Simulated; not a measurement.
# TaTiC2 (R-3m): scan of one input key

A script is to give a scan of one input key; the system is TaTiC2 (R-3m).

All numbers are computed with an electronic-structure code through its Python package. Level of theory: DFT PBEsol, plane waves, PAW.

**1. Starting point**

The structure is trigonal, space group R-3m (No. 166). Conventional cell: a = 3.118 Å, b = 3.118 Å, c = 15.213 Å, α = 90.00°, β = 90.00°, γ = 120.00°. Around Ti (site symmetry -3m) lie 6 C at 2.19 Å. Ta (site symmetry -3m) is surrounded by 6 C at 2.21 Å. C (site symmetry 3m) is surrounded by 3 Ti at 2.19 Å and 3 Ta at 2.21 Å.

No structure file is read: the coordinates are typed or built in the script.

**2. The script**

edit_tatic2.py

```python
# -*- coding: utf-8 -*-
"""Editing single keys of the input for TaTiC2."""

from dataclasses import dataclass

import dft
from ase import Atoms


@dataclass
class Options:
    functional: str = "pbesol"
    occupations: str = "Marzari-Vanderbilt"
    width_ev: float = 0.15


opts = Options()

atoms = Atoms(
    ["Ti", "Ta", "C", "C"],
    scaled_positions=[
        [0.5, 0.5, 0.5],
        [0.0, 0.0, 0.0],
        [0.751, 0.751, 0.751],
        [0.249, 0.249, 0.249],
    ],
    cell=[
        [1.5591, 0.9001, 5.0709],
        [-1.5591, 0.9001, 5.0709],
        [0.0, -1.8003, 5.0709],
    ],
    pbc=True,
)
crystal = dft.Crystal.from_ase(atoms)

calculation = (
    crystal.calculation()
    .functional(opts.functional)
    .kpoints(8)
    .occupations(opts.occupations, width=opts.width_ev)
    .band_table()
)
typed = calculation.input()
rows = []
for value in [1, 2, 3]:
    edited = typed.set(dft.key.basis.xc_grid, value)
    r = dft.Session.from_dict(edited).plan().execute().report
    rows.append((value, r["free_energy_ev"], r["n_iterations"], len(r["eigenvalues_ev"][0]) if "eigenvalues_ev" in r else 0))
for row in rows:
    print("; ".join(f"{name} = {round(v, 4) if isinstance(v, float) else v}" for name, v in zip(["xc grid", "F eV", "iterations", "bands listed"], row)))
print(edited.to_yaml())
```

**3. The run**

Command:

```console
> python edit_tatic2.py
```

What it wrote:

```text
DeckWarning: 8 symmetry operations that the atoms keep within the bar at which the run's group was sought (crystal.symmetry.tolerance 1.0e-5, or twice it) were not taken beside the 4 unitary ones that the detection took (of a slab, those that keep its plane). If the more symmetric cell is meant, write the vectors of crystal.lattice to more decimals, or, with the positions in fractional [...]
DeckWarning: basis.ecutwfc = 420 eV, auto-derived from the records' recommended cutoffs: set by Ti (normal level)
xc grid = 1; F eV = -12777.1715; iterations = 6; bands listed = 21
xc grid = 2; F eV = -12777.1715; iterations = 6; bands listed = 21
xc grid = 3; F eV = -12777.1715; iterations = 6; bands listed = 21
crystal:
  lattice:
    - [1.5591, 0.9001, 5.0709]
    - [-1.5591, 0.9001, 5.0709]
    - [0.0, -1.8003, 5.0709]
  atoms:
    - { symbol: Ti, position: [0.5, 0.5, 0.5] }
    - { symbol: Ta, position: [0.0, 0.0, 0.0] }
    - { symbol: C, position: [0.751, 0.751, 0.751] }
    - { symbol: C, position: [0.249, 0.249, 0.24899999999999997] }
kpoints:
  mp_grid:
    grid: [8, 8, 8]
hamiltonian:
  xc: pbesol
scf:
  occupations:
    method: cold
    width: 0.15
output:
  eigenvalues: true
basis:
  xc_grid: 3
```

(Warnings from the package without file and line, shortened, repeats left out.)

Wall time 9 s (1 thread of Intel Xeon 6975P-C (Granite Rapids), shared host); peak memory 0.53 GiB.

Lines on the test bed's own set-up are left out of the output.

A comment line of the script is reworded here; the code is as run.

**4. What each run gave**

From the records of these 3 runs:

```csv
run,basis.xc_grid,energy from run 3 (meV/atom),SCF cycles,CPU time (s)
1,1,0.00,6,2.6
2,2,0.00,6,2.5
3,3,0.00,6,2.6
```

Energies are free energies F = E - TS of the smeared occupations. 

**5. What came out**

| quantity | value |
| --- | --- |
| runs compared | 3 |
| last run but one, from the last | +0.00 meV/atom |
| within 5 meV/atom of the last run from | 1 |

**Reading.** From basis.xc_grid 1 on, the energy stays within 1 meV/atom of the last run. Reading the output:
- The run is spin-unpolarised.
- The mesh is modest for a metal, so energies can be off by several to tens of meV an atom and pressures by half a GPa or more; differences at equal mesh fare better.
- Spin-orbit coupling, which matters for elements this heavy, is left out.
- The structure comes from a database of computed cells and needn't be a stable or known phase.
